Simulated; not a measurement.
# WS2 sheet: relaxing the atoms and single point

Aim: for WS2 sheet, 3 runs in a chain (relaxing the atoms and single point).

Method: DFT PBEsol, scalar-relativistic, plane waves, PAW, and further levels as typed in the inputs.

### 1 The structure to begin with

Symmetry: P-6m2, No. 187, hexagonal system. The conventional cell has a = 3.153 Å, b = 3.153 Å, c = 18.000 Å, α = 90.00°, β = 90.00°, γ = 120.00°. W (site symmetry -6m2) has 6 S at 2.40 Å as nearest neighbours. S (site symmetry 3m) has 3 W at 2.40 Å as nearest neighbours.

Coordinates:

```cif
data_structure
_symmetry_space_group_name_H-M 'P-6m2'
_symmetry_Int_Tables_number 187
_cell_length_a 3.1530
_cell_length_b 3.1530
_cell_length_c 18.0000
_cell_angle_alpha 90.000
_cell_angle_beta 90.000
_cell_angle_gamma 120.000
_cell_volume 154.97
loop_
_atom_site_label
_atom_site_type_symbol
_atom_site_symmetry_multiplicity
_atom_site_Wyckoff_symbol
_atom_site_fract_x
_atom_site_fract_y
_atom_site_fract_z
_atom_site_occupancy
W1 W 1 b 0.00000 0.00000 0.50000 1
S1 S 2 h 0.33333 0.66667 0.58722 1
```

### 2 Relaxing the atoms: WS2 sheet, no spin

Input file input.yaml:

```yaml
crystal:
  lattice:
    - [3.153, 0.0, 0.0]
    - [-1.5765, 2.7305780981, 0.0]
    - [0.0, 0.0, 18.0]
  atoms:
    - { symbol: W, position: [0.0, 0.0, 0.5] }
    - { symbol: S, position: [0.333333, 0.666667, 0.587222] }
    - { symbol: S, position: [0.333333, 0.666667, 0.412778] }
scf:
  occupations: { method: gaussian, width: 0.05 }
output:
  forces: true
  stress: false
hamiltonian:
  xc: pbesol
kpoints:
  mp_grid: { grid: [12, 12, 1] }
relax:
  f_tol: 0.003
```

Run with:

```
dft run input.yaml --threads 4 --pin off --max-ram 12288MiB --backend cpu --events-out ev --progress --plain --runs-dir out
```

Output:

```text
Warning: the atoms were moved onto the symmetric positions of the space group found under crystal.symmetry.tolerance 1.0e-5 (fractional; no operation is sought that the atoms, as they stand in a round, miss by more than twice it, and no atom is moved by as much as it), and the run uses the moved positions. Before a round's move an operation carried an atom to 2.10e-6 Å from where it should land, the largest such distance. Atom 1 (counting from 0) moved farthest, by 1.82e-6 Å; the longest move in fractions of the cell, of whichever atom, is 0.04 of the tolerance, in 1 round. To run the atoms as typed, lower crystal.symmetry.tolerance until the operations that they miss are no longer found, or set crystal.symmetry.detect: false (a key that needs symmetry detection or time reversal refuses this as the deck is read). The positions used, in the order of the run's atom list: position: [3.700745180069162e-17, 3.2895477418686415e-17, 0.5]; position: [0.3333333333333334, 0.6666666666666667, 0.587222]; position: [0.3333333333333334, 0.6666666666666667, 0.412778]; The lattice was moved too: crystal.lattice keeps the space group found at crystal.symmetry.tolerance 1.0e-5 only nearly: the operation that it misses by the most changes a squared length by the fraction 2.05e-11. The run uses the lattice that is a stretch of the typed one, with no rotation, onto the one that keeps every operation to a double's rounding (on a very oblique basis the stretch itself rounds by more); the deck's lattice vector that moved farthest moved by 1.87e-11 Å. To run the lattice as typed, set crystal.symmetry.detect: false, as for the atoms. crystal.lattice made exact, in Å and degrees: [[3.1529999999813314, 0.0, 0.0], [-1.5764999999906657, 2.7305780981161676, 0.0], [0.0, 0.0, 18.0]]. Pasted over the deck's crystal.lattice, beside positions in fractional coordinates, it runs the same cell (given as lengths and angles, that cell in the form's own orientation, a rigid turn of the misfit's size from the one run here, for which a checkpoint.post_process_only pass over this run's state can be refused: where this run relaxes nothing, give such a pass this deck's own crystal.lattice, as typed; behind a relaxation, as crystal.lattice, the state's own cell, identity.cell in its checkpoint.json), and a matrix so pasted ends this notice, except on a very skew basis of the lattice, where the rounding of the pasted numbers themselves can read as a misfit: the cell is then moved again, and that move is told again. The lattice as run is in this notice's lattice.as_run_ang field (Run.prep()["deck_notices"] in Python, the deck_notice line of an events file, deck_notices of dft run --dry-run=json, or deck_notices in record.json in the deck's checkpoint.write directory).
Warning: RAYON_NUM_THREADS=4 ignored (pool sized by the plan → 4); use --threads N
Engine: dft, x86_64-unknown-linux-gnu
Pseudopotentials: kind: paw
Pseudopotential: W, paw, valence charge 14, recommended cutoff 420 eV (normal), W.paw
Pseudopotential: S, paw, valence charge 6, recommended cutoff 420 eV (normal), S.paw
Functional definition: PBEsol
  exchange = pbesol_x
  correlation = pbesol_c
Crystal: 3 atoms, lattice volume = 154.971 Å³
Basis set: ecut = 420 eV, 2989 PW (Γ), exchange–correlation on 48×48×250 points (8 copies of the dense FFT grid, shifted against one another)
Bands: 17, of which v1, the nominal top of the filled ones, is band 13 counted from 1 (12 counted from 0)
Symmetry: 12 space group operations
Space group: P-6m2 (ITA 187), of the structure as read, at distance tolerance 5.4e-5 Å
k-points: 19 of 144 (time reversal used)
Non-local potential: W, projectors of the file, l = 0: 3, l = 1: 2, l = 2: 2, l = 3: 1
Non-local potential: S, projectors of the file, l = 0: 2, l = 1: 2, l = 2: 2
PAW form: soft (Blöchl's): semilocal exchange-correlation on the pseudo side does not see the compensation charge
PAW frozen core: W, regenerated for the run's functional, and the local potential with it (the file was generated under x = pbe(κ = 0.804, μ = 0.2195149727645171), c = pbe(β = 0.06672455060314922))
PAW frozen core: S, regenerated for the run's functional, and the local potential with it (the file was generated under x = pbe(κ = 0.804, μ = 0.2195149727645171), c = pbe(β = 0.06672455060314922))
PAW one-centre angular grid: W, 590 points (default); XC on 64 Gauss nodes
PAW one-centre angular grid: S, 110 points (default); XC on 64 Gauss nodes
Initial density: superposition of atomic densities (neutral atoms: chi_scale 0, normalization atom), corrected by the library's trained network
Initial wavefunctions: pseudopotential atomic-orbital guess
Functional: x = pbesol(κ = 0.804, μ = 0.12345679012345678), c = pbesol(β = 0.046)
SCF iter   1: F=—  HF=-12029.063633 eV  |F-HF|=—  |Δ(HF+E_count)|=         —  Δρ=5.54e-3  dr2=1.12e-1  ethr=1.77e-3  ⟨swp⟩=9.0  Hψ=2329  notcnv=0
preconditioner: auto → none  [insulator: Δε(μ)=1.899 eV  Ē_g=8.744 eV  σ=0.050 eV  W_gap=1.00  n_scr=10 (ndim 8)  ℏωp=12.7 eV  f_vac=0.630  D(μ)=0.00/eV (n_scr^D=0)  ε∞_Penn≈3.1]
SCF iter   2: F=—  HF=-12029.112438 eV  |F-HF|=—  |Δ(HF+E_count)|=   4.88e-2  Δρ=8.09e-3  dr2=3.87e-1  ethr=4.32e-4  ⟨swp⟩=3.6  Hψ=830  notcnv=0  recentre
SCF iter   3: F=—  HF=-12029.050140 eV  |F-HF|=—  |Δ(HF+E_count)|=   6.23e-2  Δρ=1.97e-3  dr2=4.23e-3  ethr=4.32e-4  ⟨swp⟩=3.0  Hψ=600  notcnv=0
SCF iter   4: F=—  HF=-12029.053380 eV  |F-HF|=—  |Δ(HF+E_count)|=   3.24e-3  Δρ=4.07e-4  dr2=1.19e-4  ethr=1.63e-5  ⟨swp⟩=2.1  Hψ=612  notcnv=0
SCF iter   5: F=—  HF=-12029.053389 eV  |F-HF|=—  |Δ(HF+E_count)|=   9.65e-6  Δρ=1.22e-4  dr2=8.80e-6  ethr=4.57e-7  ⟨swp⟩=2.8  Hψ=648  notcnv=0
SCF iter   6: F=—  HF=-12029.053405 eV  |F-HF|=—  |Δ(HF+E_count)|=   1.54e-5  Δρ=2.01e-5  dr2=7.92e-7  ethr=3.38e-8  ⟨swp⟩=2.3  Hψ=581  notcnv=0
SCF iter   7: F=-12029.053404 eV  HF=-12029.053404 eV  |F-HF|=1.62e-8  |Δ(HF+E_count)|=   1.71e-7  Δρ=3.85e-6  dr2=1.83e-8  ethr=8.65e-10  ⟨swp⟩=6.4  Hψ=1449  notcnv=0
SCF 1 converged in 7 iterations: F = -12029.053404 eV  dr2 = 1.83e-8
relax step   1: F+E_penalty+E_count = -12029.05340444 eV  Δ(F+E_penalty+E_count) = +0.000e0 eV  max|allowed force component| = 1.179e-1 eV/Å  Δτ_max = 0.0000 Å  (7 SCF iters, dr2 threshold 2.25e-7 eV, accepted)
Initial density: handed on by an earlier stage of this run
Initial wavefunctions: those handed on with the density
iter 1 solved again at ethr=1.88e-6 eV; its pass at ethr=3.10e-3 eV (dr2=4.89e-4 eV) is discarded
SCF iter   1: F=—  HF=-12029.054041 eV  |F-HF|=—  |Δ(HF+E_count)|=         —  Δρ=4.71e-4  dr2=4.97e-4  ethr=1.88e-6  ⟨swp⟩=2.9  Hψ=1356  notcnv=0
preconditioner: auto → none  [insulator: Δε(μ)=1.890 eV  Ē_g=8.842 eV  σ=0.050 eV  W_gap=1.00  n_scr=10 (ndim 8)  ℏωp=12.7 eV  f_vac=0.631  D(μ)=0.00/eV (n_scr^D=0)  ε∞_Penn≈3.0]
SCF iter   2: F=—  HF=-12029.054092 eV  |F-HF|=—  |Δ(HF+E_count)|=   5.09e-5  Δρ=4.42e-4  dr2=1.12e-3  ethr=1.88e-6  ⟨swp⟩=2.9  Hψ=639  notcnv=0
SCF iter   3: F=—  HF=-12029.053923 eV  |F-HF|=—  |Δ(HF+E_count)|=   1.68e-4  Δρ=1.75e-4  dr2=1.01e-4  ethr=1.88e-6  ⟨swp⟩=2.0  Hψ=454  notcnv=0
SCF iter   4: F=—  HF=-12029.053907 eV  |F-HF|=—  |Δ(HF+E_count)|=   1.59e-5  Δρ=4.70e-5  dr2=3.45e-6  ethr=3.89e-7  ⟨swp⟩=2.3  Hψ=433  notcnv=0
SCF iter   5: F=-12029.053907 eV  HF=-12029.053907 eV  |F-HF|=8.54e-8  |Δ(HF+E_count)|=   5.81e-7  Δρ=9.64e-6  dr2=1.43e-7  ethr=3.34e-9  ⟨swp⟩=6.2  Hψ=1360  notcnv=0
SCF 2 converged in 5 iterations: F = -12029.053907 eV  dr2 = 1.43e-7
relax step   2: F+E_penalty+E_count = -12029.05390682 eV  Δ(F+E_penalty+E_count) = -5.024e-4 eV  max|allowed force component| = 6.179e-2 eV/Å  Δτ_max = 0.0089 Å  (5 SCF iters, dr2 threshold 8.69e-7 eV, accepted)
SCF iter   1: F=—  HF=-12029.054244 eV  |F-HF|=—  |Δ(HF+E_count)|=         —  Δρ=1.55e-4  dr2=5.37e-5  ethr=2.22e-6  ⟨swp⟩=2.4  Hψ=856  notcnv=0
preconditioner: auto → none  [insulator: Δε(μ)=1.904 eV  Ē_g=8.834 eV  σ=0.050 eV  W_gap=1.00  n_scr=10 (ndim 8)  ℏωp=12.7 eV  f_vac=0.630  D(μ)=0.00/eV (n_scr^D=0)  ε∞_Penn≈3.1]
SCF iter   2: F=—  HF=-12029.054113 eV  |F-HF|=—  |Δ(HF+E_count)|=   1.31e-4  Δρ=1.43e-4  dr2=1.18e-4  ethr=2.07e-7  ⟨swp⟩=2.7  Hψ=748  notcnv=0
SCF iter   3: F=—  HF=-12029.054095 eV  |F-HF|=—  |Δ(HF+E_count)|=   1.74e-5  Δρ=5.84e-5  dr2=1.21e-5  ethr=2.07e-7  ⟨swp⟩=2.0  Hψ=454  notcnv=0
SCF iter   4: F=—  HF=-12029.054094 eV  |F-HF|=—  |Δ(HF+E_count)|=   1.90e-6  Δρ=1.63e-5  dr2=4.85e-7  ethr=4.64e-8  ⟨swp⟩=2.3  Hψ=438  notcnv=0
SCF iter   5: F=-12029.054093 eV  HF=-12029.054094 eV  |F-HF|=9.10e-9  |Δ(HF+E_count)|=   8.11e-8  Δρ=3.21e-6  dr2=1.52e-8  ethr=9.18e-10  ⟨swp⟩=5.8  Hψ=1286  notcnv=0
SCF 3 converged in 5 iterations: F = -12029.054093 eV  dr2 = 1.52e-8
relax step   3: F+E_penalty+E_count = -12029.05409350 eV  Δ(F+E_penalty+E_count) = -1.867e-4 eV  max|allowed force component| = 1.810e-4 eV/Å  Δτ_max = 0.0030 Å  (5 SCF iters, dr2 threshold 2.39e-7 eV, accepted)
iter 1 solved again at ethr=6.01e-11 eV; its pass at ethr=3.10e-3 eV (dr2=1.56e-8 eV) is discarded
SCF iter   1: F=—  HF=-12029.054117 eV  |F-HF|=—  |Δ(HF+E_count)|=         —  Δρ=3.22e-6  dr2=1.60e-8  ethr=6.01e-11  ⟨swp⟩=1.0  Hψ=1102  notcnv=0
preconditioner: auto → none  [insulator: Δε(μ)=1.902 eV  Ē_g=8.833 eV  σ=0.050 eV  W_gap=1.00  n_scr=10 (ndim 8)  ℏωp=12.7 eV  f_vac=0.630  D(μ)=0.00/eV (n_scr^D=0)  ε∞_Penn≈3.1]
SCF iter   2: F=—  HF=-12029.054094 eV  |F-HF|=—  |Δ(HF+E_count)|=   2.33e-5  Δρ=2.65e-6  dr2=3.65e-8  ethr=6.01e-11  ⟨swp⟩=2.2  Hψ=535  notcnv=0
SCF iter   3: F=-12029.054094 eV  HF=-12029.054094 eV  |F-HF|=3.10e-9  |Δ(HF+E_count)|=   5.22e-9  Δρ=1.44e-6  dr2=4.25e-9  ethr=3.46e-11  ⟨swp⟩=4.0  Hψ=1430  notcnv=0
SCF 4 converged in 3 iterations: F = -12029.054094 eV  dr2 = 4.25e-9
relax step   4: F+E_penalty+E_count = -12029.05409350 eV  Δ(F+E_penalty+E_count) = -4.877e-9 eV  max|allowed force component| = 1.788e-4 eV/Å  Δτ_max = 0.0000 Å  (3 SCF iters, accepted)
SCF converged after 3 iterations
Free energy (F): -12029.054094 eV
Harris-Foulkes:  -12029.054094 eV  (|F-HF|=3.10e-9)
Internal energy: -12029.054094 eV  (E = F + TS)
E sigma→0 (E₀):  -12029.054094 eV
Fermi energy:    0.946842 eV
--- Per-component energies (eV) ---
  E_band       = -473.978548
  E_kinetic    = 666.691587
  E_local      = -13778.114621  (includes V_loc(G=0)·N_el)
  E_nonlocal   = 60.289742
  E_hartree    = 6564.643551
  E_xc         = -458.534913
  E_vxc        = -414.728954  (∫ρ·V_xc dr)
  E_paw        = -9604.520417  (= ΣΔE_a)
  E_vpaw       = -137.407806  (= ΣTr[D̂ρ^β])
  E_aug_tail   = -0.000067  (compensation charges beyond the density's cutoff)
  E_ewald      = 4520.145354
  E_core_change = 0.345691  (= ΣΔE_core)
  E_smearing   = -0.000000  (= −TS)
  E_closure    = -0.000000  (closes the sum)
  Σ components = -12029.054094   (vs F -12029.054094, Δ=0.00e0)
--- Forces (eV/Å), atoms counted from 1 ---
  atom   1  W     -0.00000000     0.00000000     0.00000000
  atom   2  S      0.00000000    -0.00000000     0.00017879
  atom   3  S     -0.00000000    -0.00000000    -0.00017879
  max |Σ_I F_I| component: 1.85e-17 eV/Å
--- Relaxed structure (4 steps of the walk, 4 accepted, 0 SCFs on fresh bases) ---
  F+E_penalty+E_count = -12029.05409350 eV   max|allowed force component| = 1.788e-4 eV/Å
  atoms:
    - { symbol: W, position: [3.700745180069162e-17, 3.2895477418686415e-17, 0.5] }
    - { symbol: S, position: [0.33333333333333337, 0.6666666666666667, 0.5868977092960095] }
    - { symbol: S, position: [0.33333333333333337, 0.6666666666666667, 0.41310229070399057] }
```

Run time: 1.9 s. Hardware: 4 threads of Intel Xeon 6975P-C (Granite Rapids), shared host; peak memory 0.46 GiB.

The steps of the relaxation:

```
step  E - E(step 1) (eV/cell)  largest force component (eV/Å)
   1                   0.0000                          0.1179
   2                  -0.0005                          0.0618
   3                  -0.0007                          0.0002
   4                  -0.0007                          0.0002
```

Step 1 is the start.

### 3 Single point

It takes the final geometry of step 2.

Input file input.yaml:

```yaml
crystal:
  lattice:
    - [3.153, 0.0, 0.0]
    - [-1.5765, 2.7305780981, 0.0]
    - [0.0, 0.0, 18.0]
  atoms:
    - { symbol: W, position: [0.0, 0.0, 0.5] }
    - { symbol: S, position: [0.3333333333, 0.6666666667, 0.5868977093] }
    - { symbol: S, position: [0.3333333333, 0.6666666667, 0.4131022907] }
scf:
  occupations: { method: gaussian, width: 0.03 }
output:
  eigenstates:
    kpoints:
      - [0.0, 0.0, 0.0]
      - [0.02, 0.02, 0.0]
      - [0.04, 0.04, 0.0]
      - [0.06, 0.06, 0.0]
      - [0.08, 0.08, 0.0]
      - [0.1, 0.1, 0.0]
      - [0.12, 0.12, 0.0]
      - [0.14, 0.14, 0.0]
      - [0.16, 0.16, 0.0]
      - [0.18, 0.18, 0.0]
      - [0.2, 0.2, 0.0]
      - [0.22, 0.22, 0.0]
      - [0.24, 0.24, 0.0]
      - [0.26, 0.26, 0.0]
      - [0.28, 0.28, 0.0]
      - [0.3, 0.3, 0.0]
      - [0.32, 0.32, 0.0]
      - [0.34, 0.34, 0.0]
      - [0.36, 0.36, 0.0]
      - [0.38, 0.38, 0.0]
      - [0.4, 0.4, 0.0]
      - [0.42, 0.42, 0.0]
      - [0.44, 0.44, 0.0]
      - [0.46, 0.46, 0.0]
      - [0.48, 0.48, 0.0]
      - [0.5, 0.5, 0.0]
      - [0.323333, 0.323333, 0.0]
      - [0.325333, 0.325333, 0.0]
      - [0.327333, 0.327333, 0.0]
      - [0.329333, 0.329333, 0.0]
      - [0.331333, 0.331333, 0.0]
      - [0.333333, 0.333333, 0.0]
      - [0.335333, 0.335333, 0.0]
      - [0.337333, 0.337333, 0.0]
      - [0.339333, 0.339333, 0.0]
      - [0.341333, 0.341333, 0.0]
      - [0.343333, 0.343333, 0.0]
      - [0.336833, 0.329833, 0.0]
      - [0.340333, 0.326333, 0.0]
      - [0.343833, 0.322833, 0.0]
      - [0.347333, 0.319333, 0.0]
      - [0.350833, 0.315833, 0.0]
      - [0.01, 0.01, 0.0]
      - [0.03, 0.03, 0.0]
      - [0.05, 0.05, 0.0]
      - [0.01, 0.0, 0.0]
      - [0.02, 0.0, 0.0]
      - [0.03, 0.0, 0.0]
      - [0.04, 0.0, 0.0]
      - [0.05, 0.0, 0.0]
      - [0.06, 0.0, 0.0]
      - [0.07, 0.0, 0.0]
hamiltonian:
  xc: pbesol
kpoints:
  mp_grid: { grid: [12, 12, 1] }
```

Run with:

```
dft run input.yaml --threads 4 --pin off --max-ram 12288MiB --backend cpu --events-out ev --progress --plain --runs-dir out
```

Output:

```text
Warning: RAYON_NUM_THREADS=4 ignored (pool sized by the plan → 4); use --threads N
Engine: dft, x86_64-unknown-linux-gnu
Pseudopotentials: kind: paw
Pseudopotential: W, paw, valence charge 14, recommended cutoff 420 eV (normal), W.paw
Pseudopotential: S, paw, valence charge 6, recommended cutoff 420 eV (normal), S.paw
Functional definition: PBEsol
  exchange = pbesol_x
  correlation = pbesol_c
Crystal: 3 atoms, lattice volume = 154.971 Å³
Basis set: ecut = 420 eV, 2989 PW (Γ)
Bands: 17, of which v1, the nominal top of the filled ones, is band 13 counted from 1 (12 counted from 0)
Symmetry: 12 space group operations
Space group: P-6m2 (ITA 187), of the structure as read, at distance tolerance 5.4e-5 Å
k-points: 19 of 144 (time reversal used)
Non-local potential: W, projectors of the file, l = 0: 3, l = 1: 2, l = 2: 2, l = 3: 1
Non-local potential: S, projectors of the file, l = 0: 2, l = 1: 2, l = 2: 2
PAW form: soft (Blöchl's): semilocal exchange-correlation on the pseudo side does not see the compensation charge
PAW frozen core: W, regenerated for the run's functional, and the local potential with it (the file was generated under x = pbe(κ = 0.804, μ = 0.2195149727645171), c = pbe(β = 0.06672455060314922))
PAW frozen core: S, regenerated for the run's functional, and the local potential with it (the file was generated under x = pbe(κ = 0.804, μ = 0.2195149727645171), c = pbe(β = 0.06672455060314922))
PAW one-centre angular grid: W, 590 points (default); XC on 64 Gauss nodes
PAW one-centre angular grid: S, 110 points (default); XC on 64 Gauss nodes
Initial density: superposition of atomic densities (neutral atoms: chi_scale 0, normalization atom), corrected by the library's trained network
Initial wavefunctions: pseudopotential atomic-orbital guess
Functional: x = pbesol(κ = 0.804, μ = 0.12345679012345678), c = pbesol(β = 0.046)
SCF iter   1: F=—  HF=-12029.064699 eV  |F-HF|=—  |Δ(HF+E_count)|=         —  Δρ=5.57e-3  dr2=1.15e-1  ethr=1.77e-3  ⟨swp⟩=9.6  Hψ=2393  notcnv=0
preconditioner: auto → none  [insulator: Δε(μ)=1.884 eV  Ē_g=8.769 eV  σ=0.030 eV  W_gap=1.00  n_scr=10 (ndim 8)  ℏωp=12.7 eV  f_vac=0.630  D(μ)=0.00/eV (n_scr^D=0)  ε∞_Penn≈3.1]
SCF iter   2: F=—  HF=-12029.113861 eV  |F-HF|=—  |Δ(HF+E_count)|=   4.92e-2  Δρ=8.11e-3  dr2=3.88e-1  ethr=4.41e-4  ⟨swp⟩=3.6  Hψ=841  notcnv=0  recentre
SCF iter   3: F=—  HF=-12029.050980 eV  |F-HF|=—  |Δ(HF+E_count)|=   6.29e-2  Δρ=1.96e-3  dr2=4.09e-3  ethr=4.41e-4  ⟨swp⟩=3.0  Hψ=599  notcnv=0
SCF iter   4: F=—  HF=-12029.054280 eV  |F-HF|=—  |Δ(HF+E_count)|=   3.30e-3  Δρ=3.98e-4  dr2=1.10e-4  ethr=1.57e-5  ⟨swp⟩=2.1  Hψ=669  notcnv=0
SCF iter   5: F=—  HF=-12029.054429 eV  |F-HF|=—  |Δ(HF+E_count)|=   1.49e-4  Δρ=1.19e-4  dr2=8.48e-6  ethr=4.25e-7  ⟨swp⟩=2.8  Hψ=647  notcnv=0
SCF iter   6: F=—  HF=-12029.054332 eV  |F-HF|=—  |Δ(HF+E_count)|=   9.73e-5  Δρ=2.00e-5  dr2=8.16e-7  ethr=3.26e-8  ⟨swp⟩=2.3  Hψ=581  notcnv=0
SCF iter   7: F=-12029.054332 eV  HF=-12029.054332 eV  |F-HF|=9.84e-9  |Δ(HF+E_count)|=   1.69e-7  Δρ=3.70e-6  dr2=1.51e-8  ethr=3.85e-10  ⟨swp⟩=6.1  Hψ=1325  notcnv=0
SCF 1 converged in 7 iterations: F = -12029.054332 eV  dr2 = 1.51e-8
NSCF: frozen V_eff on 52 k-points
SCF converged after 7 iterations
Free energy (F): -12029.054332 eV
Harris-Foulkes:  -12029.054332 eV  (|F-HF|=9.84e-9)
Internal energy: -12029.054332 eV  (E = F + TS)
E sigma→0 (E₀):  -12029.054332 eV
Fermi energy:    0.946887 eV
--- Per-component energies (eV) ---
  E_band       = -473.977225
  E_kinetic    = 666.692167
  E_local      = -13778.124119  (includes V_loc(G=0)·N_el)
  E_nonlocal   = 60.289966
  E_hartree    = 6564.652507
  E_xc         = -458.535203
  E_vxc        = -414.729072  (∫ρ·V_xc dr)
  E_paw        = -9604.520627  (= ΣΔE_a)
  E_vpaw       = -137.408034  (= ΣTr[D̂ρ^β])
  E_aug_tail   = -0.000067  (compensation charges beyond the density's cutoff)
  E_ewald      = 4520.145354
  E_core_change = 0.345691  (= ΣΔE_core)
  E_smearing   = -0.000000  (= −TS)
  E_closure    = 0.000000  (closes the sum)
  Σ components = -12029.054332   (vs F -12029.054332, Δ=0.00e0)
--- Band table (eV; the first three rows and the last of 19) ---
  k-point 0: bands = ["-73.8535", "-38.1625", "-37.9733", "-37.9733", "-14.8763", "-13.1724", "-6.4726", "-2.8733", "-2.8733", "-2.1546", "-1.5918", "-1.5918", "-0.0974", "2.9698", "2.9698", "3.1558", "3.1558"]
  k-point 1: bands = ["-73.8522", "-38.1578", "-37.9990", "-37.9793", "-14.7562", "-13.1288", "-6.3307", "-3.1788", "-2.7549", "-2.5609", "-1.7793", "-1.3912", "-0.1494", "2.8488", "2.8597", "3.0457", "3.1927"]
  k-point 2: bands = ["-73.8487", "-38.1451", "-38.0685", "-37.9954", "-14.4141", "-13.0049", "-5.9505", "-3.8807", "-3.2274", "-2.4279", "-2.2151", "-1.3820", "-0.4034", "2.4013", "2.8083", "2.8657", "3.7021"]
  k-point 18: bands = ["-73.8317", "-38.2517", "-38.2143", "-38.0839", "-12.2945", "-12.2166", "-5.9105", "-5.4591", "-4.5891", "-3.8978", "-3.2937", "-2.3810", "-0.0043", "1.8981", "3.3207", "4.1520", "5.7284"]
```

Run time: 1.9 s. Hardware: 4 threads of Intel Xeon 6975P-C (Granite Rapids), shared host; peak memory 0.45 GiB.

(Continued in part 2 of 2.)
